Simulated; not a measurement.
## ThCo5 in the CaCu5-type structure

Level of theory: DFT, PBE, scalar-relativistic, collinear spin; plane waves to 420 eV with PAW datasets, 8×8×8 k-mesh, Gaussian smearing of 0.05 eV. The datasets are the program's generated set soft_2.

```
CELL_PARAMETERS angstrom
4.94640 0.00000 0.00000
-2.47320 4.28371 0.00000
0.00000 0.00000 4.01223
ATOMIC_POSITIONS crystal
Th 0.00000 0.00000 0.00000
Co 0.33333 0.66667 0.00000
Co 0.66667 0.33333 0.00000
Co 0.50000 0.00000 0.50000
Co 0.50000 0.50000 0.50000
Co 0.00000 0.50000 0.50000
```

The start was a prototype's sites filled with these elements; the Crystallography Open Database holds the compound in this structure.

Magnetic state: ferromagnetic, site spin moments Th -0.19; Co 1.32, 1.46 μB.

The run above is the reference. The same cell was run again with other input settings; several of them aren't fit for production, so the rows show the settings' effect and aren't properties of the material.

| keys changed | outcome | ΔE (meV/atom) | P (GPa) | gap on the mesh (eV) | cell moment (μB) | largest force component (eV/Å) | SCF iterations | rough core-seconds | new warnings |
| --- | --- | --- | --- | --- | --- | --- | --- | --- | --- |
| none (reference) | converged | 0.0 | 0.0 | metal | 6.25 | 0.000 | – | – | – |
| basis.ecutwfc: 420 → "36.7 Ry"; scf.occupations.width: 0.05 → null; scf.occupations.method: "gaussian" → "tetrahedron_uncorrected"; kpoints.mp_grid.grid: [8, 8, 8] → [4, 4, 4] | converged | 11.3 | 0.2 | metal | 6.26 | 0.000 | 23 | 19 | band table not solved further |
| hamiltonian.xc: "pbe" → "lda"; scf.algorithm: "direct_min" | converged | – | -13.3 | metal | 6.09 | 0.000 | 12 | 300 | – |
| basis.ecutrho_ratio: 4 → 12; scf.n_extra_bands: 16 | converged | 0.0 | 0.0 | metal | 6.25 | 0.000 | 18 | 80 | – |
| scf.mixing.preconditioner: "kerker" | converged | 0.0 | 0.0 | metal | 6.25 | 0.000 | 17 | 60 | – |

These changes also left energy (to 0.1 meV/atom), pressure, gap, moment and forces as in the reference: scf.lower_state_search: "standard".

ΔE is the energy with the smearing extrapolated to zero. It is left out where the change alters the Hamiltonian or the spin treatment. The varied runs start from atomic densities (corrected by the program's trained start where that serves), with the default search for lower states unless a row changes it, while the reference went on from a saved state, so a magnet may end in another state whatever the setting.

**Question.** What happens with these changes: hamiltonian.xc: "pbe" → "rpbe"?

**Answer.** outcome converged, P (GPa) 4.3, gap on the mesh (eV) metal, cell moment (μB) 6.31, largest force component (eV/Å) 0.000, SCF iterations 17, rough core-seconds 70.

3 further runs (cut off, refused for memory, with changed atoms or starts, or in doubt) are left out.

Of the reference: For elements this heavy, spin–orbit coupling would shift levels and gaps; it isn't included here. The run wasn't fully tested for a lower electronic state. Site moments are of spin, integrated over atomic spheres.

Hardware for the timed runs behind this: 4 threads of Arm Neoverse V2. The hosts were shared with other jobs. The program was a development build.
